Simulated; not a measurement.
# CaB6-type ThB6

The computed numbers are results of PBE with spin–orbit coupling (two-component spinors) in a plane-wave PAW code at 420 eV, 8×8×8 k-mesh, Gaussian smearing of 0.05 eV; PAW files: the program's generated set soft_2.

```
Th B
1.0
     4.10889    0.00000    0.00000
     0.00000    4.10889    0.00000
     0.00000    0.00000    4.10889
Th B
1 6
Direct
  0.00000 0.00000 0.00000
  0.19746 0.50000 0.50000
  0.80254 0.50000 0.50000
  0.50000 0.50000 0.19746
  0.50000 0.50000 0.80254
  0.50000 0.19746 0.50000
  0.50000 0.80254 0.50000
```

The start was a prototype's sites filled with these elements; the Crystallography Open Database holds the compound in this structure.

Path: Γ–X–M–Γ–R–X | R–M, with Γ = (0.000, 0.000, 0.000), X = (0.000, 0.500, 0.000), M = (0.500, 0.500, 0.000), R = (0.500, 0.500, 0.500) in reciprocal vectors of the calculation's cell.

Question: Is it a metal or an insulator, and if it has a gap, where are the band edges on this path?

Answer: A metal: bands cross the Fermi level.

Bands as a text map, energy in eV from the Fermi level (dashes), each leg drawn with the same width:
```
  1.75 |*****        ************* ******************** *  ***********
  1.50 |   *        **           ****   *     *****      * ******     
  1.25 |  *     ****              * *  *     ***********  ******      
  1.00 |***********                  ***     * ***   ** ****** **     
  0.75 |     **    **                       *      *   ***      ***   
  0.50 |    *        ***    *      *       *                     *****
  0.25 |    *           ******            **        *              ***
  0.00 |---*---------------*-**-----*----**---------------------------
 -0.25 |  *               *   **        **                            
 -0.50 |                       **    * **            *                
 -0.75 |**               *      ********                              
 -1.00 | *                       ****                                 
 -1.25 |  *             *                             *               
 -1.50 |   *                                                          
 -1.75 |               *                                              
 -2.00 |    *    **                                    *  *           
 -2.25 |*********  *  *             ****                 *            
 -2.50 |**   *      **            ** ** *               *             
 -2.75 |  *   *                        * *      **      *  **         
 -3.00 |   *   *    **           *  *          * ****    *  *****     
 -3.25 |    *   ** *  *                 *     *   *  * *     *   ***  
 -3.50 |     *    *    *******  *  *      *  **    *  *** *         **
 -3.75 |      **********  *   *    *     *   *     *  *  **   *       
 -4.00 |       *****          **  *      *          **    *           
 -4.25 |         *****  **       **       ***            **    *      
 -4.50 |       *    * * **    ***         **         *  *             
 -4.75 |      *        **      *           ********    **  **** *     
 -5.00 |             * * *** ** **         *   *  *****      *******  
        Γ         X         M         Γ         R         XR         M
```

Run time: a run of the calculation behind this (7 atoms in its input, 2 SCF iterations) needed 44 s of wall time on 8 threads (processor not recorded). The program was a development build.
